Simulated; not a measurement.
## A P vacancy in zincblende BP, 63 atoms, charge 0

Computed with an electronic-structure code, DFT, PBEsol, PAW, plane waves.

Command:

```sh
dft run in.yaml --threads 8 --pin off --max-ram 118750MiB --runs-dir r --events-out ev --progress --plain --backend cuda --devices 0, --max-vram 170GiB
```

The input less its lattice and atoms (starting moments on atoms near the defect: 1 μB in all):

```yaml
crystal:
  symmetry: { detect: false }
kpoints:
  mp_grid: { grid: [1, 1, 1], shift: [0.25, 0.25, 0.25] }
hamiltonian:
  xc: pbesol
magnetization:
  spin_polarized: true
scf:
  occupations: { method: fermi_dirac, width: 0.01 }
relax:
  f_tol: 0.03
  max_steps: 80
  escape_saddle: false
  adjacent_minimum: "off"
output:
  forces: true
  eigenvalues: true
  populations: true
```

Start:

```
B P
1.0
     9.04038    0.00000    0.00000
     0.00000    9.04038    0.00000
     0.00000    0.00000    9.04038
B P
32 31
Direct
  0.99991 0.99737 0.99955
  0.99728 0.00325 0.49819
  0.99883 0.49835 0.00123
  0.99900 0.50228 0.49801
  0.49673 0.00017 0.00158
  0.50007 0.99596 0.49613
  0.50195 0.49958 0.00337
  0.49895 0.49936 0.50080
  0.24997 0.24839 0.00299
  0.24873 0.24783 0.49865
  0.25038 0.75092 0.00399
  0.24871 0.74742 0.50095
  0.75424 0.24697 0.00380
  0.75452 0.25362 0.50142
  0.74947 0.75130 0.99633
  0.74949 0.75402 0.50151
  0.25077 0.99782 0.24852
  0.24741 0.00247 0.74556
  0.24691 0.49755 0.24766
  0.25183 0.49961 0.75088
  0.75149 0.00108 0.25010
  0.75294 0.99647 0.74811
  0.75306 0.50085 0.25228
  0.75100 0.50159 0.75516
  0.99873 0.25262 0.25043
  0.00180 0.25295 0.75109
  0.00040 0.75122 0.24986
  0.00084 0.74644 0.75173
  0.49706 0.24587 0.25258
  0.50409 0.25191 0.74902
  0.50114 0.74771 0.25196
  0.49834 0.75237 0.75251
  0.12301 0.12507 0.12268
  0.12350 0.12945 0.62501
  0.12454 0.62290 0.12142
  0.12490 0.62409 0.62597
  0.62191 0.12650 0.12726
  0.62471 0.12449 0.62108
  0.62352 0.62466 0.11976
  0.37514 0.37848 0.12685
  0.37545 0.37481 0.62800
  0.37161 0.87608 0.12714
  0.37678 0.87624 0.62320
  0.87495 0.37883 0.12218
  0.87841 0.37389 0.62371
  0.87304 0.87815 0.11979
  0.87495 0.87875 0.62527
  0.37255 0.12759 0.37554
  0.37519 0.12318 0.87586
  0.37204 0.62589 0.37940
  0.37383 0.62435 0.87409
  0.87661 0.12347 0.37284
  0.87595 0.12515 0.87245
  0.87634 0.62308 0.37465
  0.87045 0.62312 0.87689
  0.12382 0.37678 0.37288
  0.12430 0.36828 0.87495
  0.12518 0.87655 0.37522
  0.12397 0.87473 0.87249
  0.62577 0.37522 0.37537
  0.62167 0.37665 0.87761
  0.62351 0.87616 0.37584
  0.62783 0.87208 0.87928
```

Steps:

| step | energy less the first (eV) | largest force component (eV/Å) |
| --- | --- | --- |
| start | 0.000 | 1.535 |
| 1 | -0.884 | 0.725 |
| 2 | -1.150 | 0.130 |
| 3 | -1.159 | 0.013 |

A structure on the way, about -0.88 eV from the start:

```
B P
1.0
     9.04038    0.00000    0.00000
     0.00000    9.04038    0.00000
     0.00000    0.00000    9.04038
B P
32 31
Direct
  0.99876 0.99926 0.00078
  0.99777 0.99994 0.49971
  0.99729 0.50053 0.00169
  0.00021 0.49976 0.49830
  0.49986 0.99946 0.99954
  0.50016 0.99943 0.49893
  0.50112 0.49946 0.00265
  0.49506 0.49677 0.49570
  0.24832 0.24982 0.99893
  0.25023 0.24768 0.49965
  0.25157 0.74901 0.00058
  0.25006 0.74773 0.49882
  0.74994 0.25199 0.00075
  0.75044 0.25108 0.50101
  0.74904 0.75111 0.99984
  0.75169 0.75424 0.50146
  0.25074 0.99761 0.24939
  0.25014 0.99928 0.74800
  0.24867 0.49824 0.24828
  0.25054 0.49958 0.74850
  0.74938 0.99966 0.25224
  0.75240 0.00017 0.74998
  0.75061 0.49920 0.25059
  0.75446 0.50271 0.75542
  0.00038 0.24920 0.25105
  0.00045 0.25270 0.74905
  0.99837 0.74835 0.25241
  0.00291 0.74986 0.75029
  0.49963 0.24866 0.25107
  0.49937 0.25152 0.74935
  0.49882 0.75013 0.25038
  0.49957 0.75351 0.75364
  0.12560 0.12466 0.12380
  0.12522 0.12568 0.62468
  0.12492 0.62383 0.12377
  0.12515 0.62518 0.62425
  0.62354 0.12601 0.12608
  0.62439 0.12572 0.62573
  0.62305 0.62515 0.12425
  0.37434 0.37586 0.12565
  0.37616 0.37659 0.62501
  0.37333 0.87595 0.12441
  0.37830 0.87317 0.62240
  0.87570 0.37582 0.12499
  0.87353 0.37621 0.62264
  0.87413 0.87606 0.12502
  0.87369 0.87642 0.62764
  0.37481 0.12684 0.37440
  0.37555 0.12348 0.87582
  0.37470 0.62529 0.37650
  0.37690 0.62216 0.87159
  0.87534 0.12365 0.37544
  0.87485 0.12765 0.87487
  0.87208 0.62117 0.37774
  0.87351 0.62838 0.87500
  0.12605 0.37460 0.37357
  0.12237 0.37439 0.87377
  0.12456 0.87468 0.37521
  0.12485 0.87527 0.87542
  0.62516 0.37662 0.37672
  0.62101 0.37956 0.87174
  0.62168 0.87330 0.37860
  0.62904 0.87296 0.87596
```

End:

```xyz
63
Lattice="9.0404 0.0000 0.0000 0.0000 9.0404 0.0000 0.0000 0.0000 9.0404" Properties=species:S:1:pos:R:3 pbc="T T T"
B     9.0393    0.0015    0.0016
B     9.0367    9.0396    4.5254
B     9.0372    4.5253    9.0398
B     0.0005    4.5199    4.5200
B     4.5226    9.0398    9.0395
B     4.5171    0.0031    4.5198
B     4.5174    4.5199    0.0029
B     4.4237    4.4268    4.4267
B     2.2587    2.2613    9.0381
B     2.2523    2.2551    4.5223
B     2.2644    6.7802    9.0373
B     2.2604    6.7691    4.5158
B     6.7776    2.2667    9.0374
B     6.7662    2.2634    4.5160
B     6.7794    6.7820    0.0081
B     6.8453    6.8476    4.4850
B     2.2585    9.0381    2.2614
B     2.2640    9.0374    6.7801
B     2.2525    4.5222    2.2550
B     2.2606    4.5159    6.7692
B     6.7773    9.0370    2.2670
B     6.7793    0.0082    6.7820
B     6.7663    4.5159    2.2633
B     6.8467    4.4834    6.8488
B     9.0353    2.2614    2.2615
B     9.0345    2.2666    6.7803
B     9.0345    6.7801    2.2669
B     0.0056    6.7822    6.7822
B     4.5195    2.2551    2.2550
B     4.5133    2.2632    6.7690
B     4.5133    6.7691    2.2633
B     4.4811    6.8488    6.8483
P     1.1307    1.1334    1.1335
P     1.1286    1.1314    5.6448
P     1.1288    5.6448    1.1316
P     1.1317    5.6527    5.6528
P     5.6421    1.1313    1.1316
P     5.6500    1.1342    5.6526
P     5.6502    5.6527    1.1343
P     3.3902    3.3927    1.1354
P     3.3959    3.3986    5.6375
P     3.3965    7.9091    1.1323
P     3.4143    7.8878    5.6333
P     7.9064    3.3990    1.1324
P     7.8852    3.4172    5.6333
P     7.9090    7.9115    1.1394
P     7.9057    7.9082    5.6686
P     3.3901    1.1354    3.3928
P     3.3962    1.1324    7.9090
P     3.3958    5.6376    3.3985
P     3.4147    5.6333    7.8876
P     7.9061    1.1323    3.3991
P     7.9090    1.1390    7.9118
P     7.8849    5.6334    3.4175
P     7.9061    5.6686    7.9086
P     1.1329    3.3929    3.3930
P     1.1296    3.3991    7.9092
P     1.1294    7.9091    3.3991
P     1.1368    7.9117    7.9118
P     5.6346    3.3987    3.3986
P     5.6310    3.4171    7.8878
P     5.6308    7.8875    3.4175
P     5.6657    7.9085    7.9083
```

The calculation finished and met its thresholds.

Time: 3.2 s of wall time on one NVIDIA GB200 with 8 processor threads, on a host shared with other runs; peak host memory 1.7 GiB.

Problem. How much energy did the relaxation gain, and which atom moved most?

Solution. 1.16 eV in 3 steps, from a start with small random displacements; atom 8 (B) moved 0.16 Å, the median atom 0.04 Å (drift of the whole cell removed).
